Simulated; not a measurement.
Computed with DFT PBE, scalar-relativistic, plane waves, PAW. Settings: cutoff 420 eV, Γ-centred meshes spaced at most about 0.3 Å⁻¹, and about 0.25 Å⁻¹ or finer for metals (2π included), Gaussian smearing. No spin polarisation.

Temperature and zero-point effects are left out.

Question: Order these relaxed structures of Zr2AlN3 by energy, lowest first, with the energy over the lowest of them.
A.

Space group P-3m1 (No. 164). a = 3.135 Å, b = 3.135 Å, c = 7.781 Å, α = 90.00°, β = 90.00°, γ = 120.00°
```tsv
atom	site	symmetry	x	y	z
Zr	2d	3m.	0.3333	0.6667	0.1680
Al	1b	-3m.	0.0000	0.0000	0.5000
N	2d	3m.	0.3333	0.6667	0.6437
N	1a	-3m.	0.0000	0.0000	0.0000
```

B.

Space group P3m1 (No. 156). a = 3.389 Å, b = 3.389 Å, c = 8.372 Å, α = 90.00°, β = 90.00°, γ = 120.00°
```json
{"atom": "Zr", "site": "1b", "symmetry": "3m.", "x": "0.3333", "y": "0.6667", "z": "0.0125"}
{"atom": "Zr", "site": "1c", "symmetry": "3m.", "x": "0.6667", "y": "0.3333", "z": "0.6610"}
{"atom": "Al", "site": "1a", "symmetry": "3m.", "x": "0.0000", "y": "0.0000", "z": "0.3285"}
{"atom": "N", "site": "1c", "symmetry": "3m.", "x": "0.6667", "y": "0.3333", "z": "0.9142"}
{"atom": "N", "site": "1a", "symmetry": "3m.", "x": "0.0000", "y": "0.0000", "z": "0.5601"}
{"atom": "N", "site": "1b", "symmetry": "3m.", "x": "0.3333", "y": "0.6667", "z": "0.2737"}
```

C.

Space group P6_3/mmc (No. 194). a = 3.094 Å, b = 3.094 Å, c = 16.231 Å, α = 90.00°, β = 90.00°, γ = 120.00°
| atom | site | symmetry | x | y | z |
| --- | --- | --- | --- | --- | --- |
| Zr | 4f | 3m. | 0.3333 | 0.6667 | 0.0838 |
| Al | 2d | -6m2 | 0.3333 | 0.6667 | 0.7500 |
| N | 2a | -3m. | 0.0000 | 0.0000 | 0.0000 |
| N | 4e | 3m. | 0.0000 | 0.0000 | 0.3265 |

Answer: A (0 meV/atom), C (175 meV/atom), B (204 meV/atom). Counting N atoms around Al and Zr (those within 1.25 times the shortest such distance or 1.15 times the sum of covalent radii): A has Zr 6, Al 6; C has Zr 6, Al 6; B has Zr 4, Al 4. All come from invented guesses.

The k mesh leaves some 4 meV/atom of noise in the energy of each metallic cell. Cells relaxed within their symmetry can be saddle points. Some candidate types were left out of the draw beforehand, so a known form may be missing.
